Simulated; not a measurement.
# Structure optimisation: chromium, diamond

All numbers below come from DFT, revPBE, plane waves (420 eV) with PAW, scalar-relativistic. The PAW files were generated under PBE, with cores re-solved for the functional.

k-point mesh 11×11×11, Fermi-Dirac smearing 0.1 eV, no spin polarisation. Cell and atoms relax.

Starting structure:

```yaml
crystal:
  lattice:
    - [0.0, 2.5297724266, 2.5297724266]
    - [2.5297724266, 0.0, 2.5297724266]
    - [2.5297724266, 2.5297724266, 0.0]
  atoms:
    - { symbol: Cr, position: [0.125, 0.125, 0.125] }
    - { symbol: Cr, position: [0.875, 0.875, 0.875] }
hamiltonian:
  xc: revpbe
  pseudopotentials:
    kind: paw
    paw:
      Cr: "pseudopotentials/Cr.paw"
basis:
  ecutwfc: 420
  fft_grid_basis: typed
kpoints:
  mp_grid: { grid: [11, 11, 11], shift: [0, 0, 0] }
magnetization:
  spin_polarized: false
scf:
  occupations: { method: fermi_dirac, width: 0.1 }
relax:
  max_steps: 60
  f_tol: 0.01
  cell: {}
```

The pressure at the start is 4.9 GPa. By how much does the volume change?

From 16.19 to 16.97 Å³ per atom, 4.8 %. The final cell has a = 5.139 Å.

How much energy does the relaxation gain?

11.5 meV per atom.

Path of the relaxation (the plane waves are chosen anew near the end, which can shift the energy a little):

| step | E − E(final) (meV/atom) | V (Å³/atom) | P (GPa) | max force (eV/Å) |
| --- | --- | --- | --- | --- |
| 0 | 11.49 | 16.190 | 4.92 | 0.000 |
| 1 | 2.87 | 16.580 | 2.32 | 0.000 |
| 2 | 0.25 | 16.944 | 0.13 | 0.000 |
| 3 | 0.25 | 16.967 | 0.00 | 0.000 |
| 4 | 0.00 | 16.967 | 0.00 | 0.000 |

Spin polarisation is off here; a magnetic state may lie lower.

Timing: the revPBE relaxation behind this (2 atoms in its input) needed 7.4 s of wall time on 2 threads (processor not recorded). The program was a development build.
